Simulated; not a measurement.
Method: a composed functional ({exchange: {pbe: {weight: 1.0, kappa: 1.171, mu: 0.1715}}, correlation: pbesol}), no spin polarisation; PAW, plane waves to 420 eV, 4×4×4 Γ-centred mesh, fermi-dirac occupations (width 0.0123 eV), atoms fixed.

Computed maps in the lattice plane spanned by a (left to right, 5.75 Å, 17 points from zero) and b (bottom to top, 5.78 Å, 18 points from zero), 59° apart, at height 0.249 along c. The fields are smooth PAW ones with compensation charges, not the true ones near nuclei.

Valence density. Digits on a logarithmic scale: 0 up to 0.03 e/Å³, each further digit a factor of 1.6, 9 from 1.3 e/Å³ up:
```
67764333345665556
78997532346888656
69999742247999865
58999963236999986
56999984225899996
54689985213589997
43457775211357886
44444554211234565
55654432222222344
57887532234443224
68999863245776433
58988985346999743
57975897446999964
46886698645899985
44798898744699996
43578998743469997
53346787643346776
55444555544445566
```

ELF. Ten even steps from '0' (0.00) to '9' (0.88):
```
25762001014653111
37998400038998411
38879840048988841
27836982038973882
14876995006994696
21599996102799897
20058986100278997
10001453000014663
14541000000000111
48999510014531000
69999971037887301
69833896038999830
29900199217988981
07950069604985895
11896279811798797
20299999820168986
10027999610014664
11100465201111222
```

Question: The cell is Ba$_{2}$LiOsO$_{6}$. Which atoms lie within 0.2 Å of this plane, and where (fractions of a and b)?

Answer: Ba at (0.25, 0.25), O at (0.78, 0.24), O at (0.21, 0.77), O at (0.77, 0.75). The whole cell:
```yaml
crystal:
  lattice:
    - [0.13259, 4.10465, 4.03005]
    - [4.14912, 0.14156, 4.02108]
    - [4.21128, 4.15784, 0.07940]
  atoms:
    - { symbol: Li, position: [0.48017, 0.50689, 0.52410] }
    - { symbol: Ba, position: [0.24613, 0.25250, 0.24946] }
    - { symbol: Ba, position: [0.75373, 0.72763, 0.75819] }
    - { symbol: Os, position: [0.02615, 0.00624, 0.99718] }
    - { symbol: O, position: [0.78060, 0.23941, 0.20897] }
    - { symbol: O, position: [0.20796, 0.77309, 0.23385] }
    - { symbol: O, position: [0.24291, 0.76557, 0.76970] }
    - { symbol: O, position: [0.76632, 0.22720, 0.75642] }
    - { symbol: O, position: [0.22058, 0.24098, 0.76814] }
    - { symbol: O, position: [0.76542, 0.75349, 0.24427] }
```

Origin: a strained cell with displaced atoms, so it need not be a known compound. Caveats: many states at the Fermi level without spin polarisation, so a magnetic state may lie lower; the k mesh is coarse if the cell is a metal; atoms or cell far from equilibrium.

Cost: the run behind this (10 atoms in its input) needed 2 min on one thread (processor not recorded). The program was a development build.
